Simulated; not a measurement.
Theory: DFT PBE, scalar-relativistic, plane waves, PAW. Settings: cutoff 420 eV, Γ-centred meshes spaced at most about 0.3 Å⁻¹, and about 0.25 Å⁻¹ or finer for metals (2π included), Gaussian smearing. No spin polarisation.

Each guess is relaxed in cell and atoms at zero pressure, on a coarse mesh first where it starts far from rest and then on a converged one. The steps can't lower the symmetry of the start, but it can rise. Energies are static (0 K, no zero-point motion).

Two unrelaxed guesses for MgCdF4:

Guess 1.

```
CELL_PARAMETERS angstrom
3.45518 0.00000 0.00000
-1.72759 2.99227 0.00000
0.00000 0.00000 7.38646
ATOMIC_POSITIONS crystal
Mg 0.00000 0.00000 0.50000
Cd 0.00000 0.00000 0.00000
F 0.33333 0.66667 0.74077
F 0.33333 0.66667 0.25923
F 0.66667 0.33333 0.74077
F 0.66667 0.33333 0.25923
```

Guess 2.

```
CELL_PARAMETERS angstrom
0.00000 3.75942 3.75942
3.75942 0.00000 3.75942
3.75942 3.75942 0.00000
ATOMIC_POSITIONS crystal
Mg 0.75000 0.75000 0.75000
Cd 0.50000 0.50000 0.50000
F 0.38607 0.38607 0.38607
F 0.38607 0.38607 0.84179
F 0.38607 0.84179 0.38607
F 0.84179 0.38607 0.38607
```

Question: Where do they end, and which end is lower?

Answer: Guess 1 ends lower, by 0.67 eV/atom. Guess 1: P6/mmm at 12.7 Å³/atom → P6/mmm at 11.7 Å³/atom; Guess 2: F-43m at 17.7 Å³/atom → F-43m at 24.3 Å³/atom. Counting F atoms around Cd and Mg (those within 1.25 times the shortest such distance or 1.15 times the sum of covalent radii; the shortest distance is added where it is long for a bond), the end of guess 1 has Mg 12 from 2.6 Å, Cd 12 from 2.6 Å and the end of guess 2 has Mg 12 from 3.5 Å, Cd 4. End of guess 1. Conventional cell: a = 3.802 Å, c = 5.585 Å. Around Mg lie 12 F at 2.57 Å and 2 Cd at 2.79 Å; around Cd lie 12 F at 2.63 Å and 2 Mg at 2.79 Å; F is surrounded by 3 F at 2.20 Å, 3 Mg at 2.57 Å, 3 Cd at 2.63 Å, 1 F at 2.69 Å and 1 F at 2.90 Å. End of guess 2. Conventional cell: a = 8.360 Å. Mg has 12 F at 3.52 Å and 4 Cd at 3.62 Å; Cd is surrounded by 4 F at 2.05 Å and 4 Mg at 3.62 Å; F has 1 Cd at 2.05 Å, 3 F at 2.56 Å, 3 F at 3.35 Å and 3 Mg at 3.52 Å.

Ends held by symmetry can be saddle points. Neither end is the lowest form computed: that has space group P-43m (No. 215) and lies 0.89 eV/atom below the better end. Weakly bound directions are ill-defined at this level, which has no dispersion term (F-43m), and this can change margins and order among such cells. Some structure types and database cells were kept out of the candidates from the start, so a known form may be missing.
